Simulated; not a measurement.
**FeP: reading a single point**

```xyz
2
Lattice="0.0000 2.4868 2.4868 2.4868 0.0000 2.4868 2.4868 2.4868 0.0000" Properties=species:S:1:pos:R:3 pbc="T T T"
Fe    0.0000    0.0000    0.0000
P     2.4868    2.4868    2.4868
```

Single point with PBE, with U_eff = 5.79 eV on Fe d (all-electron-ortho-atomic projectors), collinear spin. Cutoff 420 eV, PAW datasets, 6×6×6 Γ-centred k mesh, fermi-dirac filling (width 0.1 eV).

Magnetic state (reached from a saved solution, and it need not be the lowest): Fe1 up.

- Electronic structure: It is a metal, with about 0.6 states/eV a cell as the mean within 0.25 eV of the Fermi level, mostly P p (81 %).
- Stress: The pressure is 7.4 GPa (compression positive), so with the atoms held at these fractions the cell would first expand. The principal stresses 6.1, 7.5, 8.6 GPa differ, so its shape would change too.
- Moments: Fe1 +3.39 μB of spin moment in Bader basins; net size 3.06 μB a cell.
- Charges: Bader charges in e: Fe +0.85, P -0.85. In the mean Fe gives up most and P takes most.

Origin: a known structure type with other elements, at an estimated volume, so it need not be a known compound. Caveats: the k mesh is coarse if the cell is a metal.

Time and hardware: the run behind this (2 atoms in its input) took 40 s on one thread (processor not recorded). The program was a development build.
